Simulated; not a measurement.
Theory: DFT PBE, scalar-relativistic, plane waves, PAW. All cells share a 420 eV cutoff and Γ-centred k meshes spaced about 0.3 Å⁻¹ or finer (0.25 for metals, 2π included). No spin polarisation.

All energies are static (0 K, no zero-point motion).

Two relaxed structures of Si6B:

1.

```cif
data_structure
_symmetry_space_group_name_H-M 'P-4'
_symmetry_Int_Tables_number 81
_cell_length_a 5.1319
_cell_length_b 5.1319
_cell_length_c 4.5897
_cell_angle_alpha 90.000
_cell_angle_beta 90.000
_cell_angle_gamma 90.000
_cell_volume 120.88
loop_
_atom_site_label
_atom_site_type_symbol
_atom_site_symmetry_multiplicity
_atom_site_Wyckoff_symbol
_atom_site_fract_x
_atom_site_fract_y
_atom_site_fract_z
_atom_site_occupancy
Si1 Si 4 h 0.15931 0.33717 0.30658 1
Si2 Si 1 c 0.50000 0.50000 0.00000 1
Si3 Si 1 a 0.00000 0.00000 0.00000 1
B1 B 1 b 0.00000 0.00000 0.50000 1
```

2.

```cif
data_structure
_symmetry_space_group_name_H-M 'R-3:H'
_symmetry_Int_Tables_number 148
_cell_length_a 9.7664
_cell_length_b 9.7664
_cell_length_c 9.0737
_cell_angle_alpha 90.000
_cell_angle_beta 90.000
_cell_angle_gamma 120.000
_cell_volume 749.53
loop_
_atom_site_label
_atom_site_type_symbol
_atom_site_symmetry_multiplicity
_atom_site_Wyckoff_symbol
_atom_site_fract_x
_atom_site_fract_y
_atom_site_fract_z
_atom_site_occupancy
Si1 Si 18 f 0.21173 0.16670 0.18889 1
Si2 Si 18 f 0.05263 0.24178 0.55229 1
B1 B 6 c 0.00000 0.00000 0.09697 1
```

**Question.** Which form is favoured at zero pressure, and by what margin per atom?

**Answer.** Cell 2 is lower, by 300 meV/atom. Cell 1 has space group P-4 (No. 81), 17.3 Å³/atom and no gap on its mesh; cell 2 has Si and B ordered on diamond sites, space group R-3 (No. 148), 17.8 Å³/atom and no gap. Counting Si atoms around B (those within 1.25 times the shortest such distance or 1.15 times the sum of covalent radii, 1.27 where that leaves under three), cell 1 has B 6 and cell 2 has B 3. Cell 1 holds Si–Si nets (shortest 2.34 Å); cell 2 holds Si–Si bonds in all directions (shortest 2.35 Å) and B–B pairs (shortest 1.76 Å). The lower one is the more open, so pressure narrows the difference. Even the lower one lies +0.13 eV/atom against the reference forms of the elements (uncorrected), so neither is stable at this level. In cell 1, around Si on a site of symmetry 1 lie 1 B at 2.11 Å and 3 Si at 2.34–2.39 Å; around Si on a site of symmetry -4 lie 4 Si at 2.39 Å; B has 4 Si at 2.11 Å and 2 Si at 2.29 Å; 1 more site not described. In cell 2, Si on its first site is surrounded by 1 B at 2.06 Å and 3 Si at 2.36–2.41 Å; Si on its second site has 4 Si at 2.35–2.36 Å; B has 1 B at 1.76 Å and 3 Si at 2.06 Å. Both come from trial cells of a structure search.

With atoms moved at random, cell 2 came back. Cell 1 had no clear such test and can be a saddle point.

Wall time of the runs, where recorded: PBE cell relaxation (2 runs, 7 to 14 atoms), 28 to 41 s each on one thread; PBE phonon run, 2.4 min on 3 threads. They ran on AMD EPYC 9R45 (Zen 5). Launch command of the longest: `dft run input.yaml --threads 3 --pin off --max-ram 7680MiB --backend cpu --events-out ev --progress --plain --runs-dir out`. This isn't a like-for-like benchmark. The hosts were shared, and the program was a development build.
